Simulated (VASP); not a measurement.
# SiTe2: single point with r2SCAN

SiTe2:

```
Si Te
1.0
     1.92866    1.11351    6.04128
    -1.92866    1.11351    6.04128
     0.00000   -2.22702    6.04128
Si Te
1 2
Direct
  0.99877 0.99877 0.99877
  0.43083 0.43083 0.43083
  0.23707 0.23707 0.23707
```

The cell was built by a generator and needn't be a form met in nature.

```
Program             : VASP 6.6.1
Task                : single point
Functional          : r2SCAN
Potentials or basis : VASP PAW PBE potentials, release 64 (Si, Te)
Cutoff              : 520 eV
k mesh              : 8 × 8 × 8
Occupations         : fermi-dirac, width 0.02 eV
Spin                : no spin polarisation
```

```json
{"Pressure": "0.9 GPa", "Largest force": "0.025 eV/Å", "Band gap on the k mesh": "none (metal or under the smearing width)"}
```

Forces in eV/Å, atoms in the order of the input:
```
Si   0.000  0.000 -0.002
Te   0.000  0.000 -0.023
Te   0.000  0.000  0.025
```

Stress tensor (GPa, compression positive):
```
0.92 0.00 0.00
0.00 0.92 0.00
0.00 0.00 0.78
```

Levels at points of the mesh, in eV from the Fermi level:
```csv
k point,band 6,band 7,band 8,band 9,band 10,band 11
"(0.00, 0.00, 0.00)",-0.42,-0.42,-0.24,-0.15,2.43,2.43
"(0.50, 0.00, 0.00)",-2.74,-2.69,-2.01,0.34,1.34,3.77
"(0.50, 0.50, 0.00)",-3.43,-2.47,-0.40,0.27,2.05,2.49
"(0.50, 0.50, 0.50)",-1.66,0.52,0.52,1.54,2.05,2.05
```

Run time: 6.9 min on 1 thread of Intel(R) Xeon(R) Platinum 8488C (Sapphire Rapids), with other jobs on the host, peak memory 0.39 GiB.

Caveat: the PAW data sets were made with another functional, which shifts forces and pressure a little. The run has no spin-orbit coupling, so splittings on Te are missing.
